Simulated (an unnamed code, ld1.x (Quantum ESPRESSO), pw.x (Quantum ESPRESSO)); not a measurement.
**osmium (Os): does the PAW potential hold in the solid?**

* Element: Os (Z = 76)
* Generator: ld1.x (Quantum ESPRESSO) 7.5
* Type: PAW
* Functional: PBE
* Relativity: scalar-relativistic
* Frozen core: [Xe] 4f14
* Valence charge: 8
* Reference configuration: 5d6 6s2 6p0
* Partial waves: 6s (bound): rcut 2.20, rcutus 2.65 bohr; 6s channel at 2.5 Ry: rcut 2.20, rcutus 2.65 bohr; 6p (bound, empty): rcut 2.70, rcutus 3.55 bohr; 6p channel at 0.8 Ry: rcut 2.70, rcutus 3.55 bohr; 5d (bound): rcut 2.00, rcutus 2.50 bohr; 5d channel at 0.1 Ry: rcut 2.00, rcutus 2.50 bohr
* Local potential: all-electron potential smoothed inside 3.00 bohr (lloc = -1)
* Core correction: Bessel-smoothed model core inside 2.35 bohr
* Augmentation charge: BESSEL, radius 2.00 bohr

Atomic tests: cutoffs needed: 18 Ry and 30 Ry (the cutoffs (Ry, on a coarse ladder) from which the occupation-weighted sum of valence levels, in a spherical-Bessel basis at the reference potential, stays within 10 and 1 mRy of its value at 400 Ry); ghost test: no extra level below or beside the all-electron valence levels (s, p, d, f tested) (spherical-Bessel basis up to 400 Ry, 20 bohr box); largest excitation error: -136 meV (all-electron minus pseudo) for 5d5 6s0 6p0, out of 7 test configurations.

Crystal test: fcc Os in pw.x 7.5, no spin, 15³ k-points, Fermi–Dirac smearing 0.01 Ry, cutoffs 40/320 Ry. The reference is all-electron LAPW (unnamed code) with the same functional, mesh and smearing; V0 and B0 come from Birch–Murnaghan fits to the pressures at five volumes. Errors are pseudo minus all-electron; Δ is the rms difference of the E(V) curves that follow from these fits, minima aligned, over ±6 % about the mean V0. Mesh and smearing are coarse, so the numbers serve the comparison and aren't converged zero-temperature values; the lattice is a test structure that the element need not adopt.

```tsv
V (Å³/atom)	P all-electron (GPa)	P pseudo (GPa)
13.607	22.98	40.32
13.965	10.88	25.89
14.323	0.41	13.42
14.681	-8.65	2.64
15.039	-16.48	-6.68
```

All-electron: a0 = 3.856 Å (V0 = 14.34 Å³/atom), B0 = 387.2 GPa.

Pseudopotential: mean pressure error (GPa): +13.29; a0 (Å): 3.895; a0 error (%): +1.01; B0 error (%): +2.7; Δ (meV/atom): 38.3. The largest radius (3.55 bohr) exceeds half the bond length (2.58 bohr), so the spheres overlap, which is one possible source of error among others. This is a poor potential for the solid.

Question: At the middle volume, how do free energy and pressure move when the wave cutoff is lowered (ecutrho held at 320 Ry)?

Answer:

```tsv
cutoff (Ry)	shift of F (meV/atom)	shift of P (GPa)
18	+56.8	-0.20
24	+19.8	-1.03
32	+3.1	+0.12
```

The run at the middle volume (120 k-points, 8 iterations) took about 10 s on one core of a shared host (Neoverse-V2, 192 threads, 1485 GiB, load 124).
